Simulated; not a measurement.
Structures of MgAs₃: which is lowest?

Plane-wave DFT with scalar-relativistic PAW potentials, cutoff 420 eV, Γ-centred meshes chosen by cell and gap, Gaussian smearing with energies taken to zero width. Every cell was relaxed (cell and atoms) in a run of its own, within the symmetry of its start. Functional: PBE.

Relaxed structures (starts from databases or built by putting these elements on another compound's sites):
A. Pm-3m, 4 atoms in the computed cell, a = 4.273 Å; sites (symmetry × multiplicity) Mg m-3m × 1, As 4/mm.m × 3; start: built
B. I4/mmm, 4 atoms in the computed cell, a = 3.918 Å, c = 10.300 Å; sites (symmetry × multiplicity) Mg 4/mmm × 2, As -4m2 × 4 + 4/mmm × 2; start: built
C. Pm-3n, 8 atoms in the computed cell, a = 5.389 Å; sites (symmetry × multiplicity) Mg m-3. × 2, As -4m.2 × 6; start: built

Task: Rank them by energy. Could pressure change the order?

Result:
```csv
structure,group,E − E(lowest) (meV/atom),V (Å³/atom),gap on mesh (eV)
B,I4/mmm,0.0,19.76,0.00
A,Pm-3m,12.7,19.50,0.00
C,Pm-3n,71,19.57,0.00
```

B is lowest, 13 meV/atom under A. The two lowest differ in volume by under 3 %, too little for a first-order estimate of what pressure does to that pair (other pairs aren't weighed here); with rigid cells even 3 % in favour of the higher one would need about 3 GPa. Other structures may lie lower than all of these, and vibrations aren't counted.

Time and hardware: 3 timed runs behind this (PBE cell relaxation; inputs of 4 to 8 atoms) took 54 s to 10 min of wall time each, on one thread of Arm Neoverse V1 or Arm Neoverse V2. Launch command: `dft run input.yaml --threads 1 --pin off --max-ram 2560MiB --backend cpu --events-out ev --progress --plain --runs-dir out`. The hosts were shared with other jobs. The program was a development build.
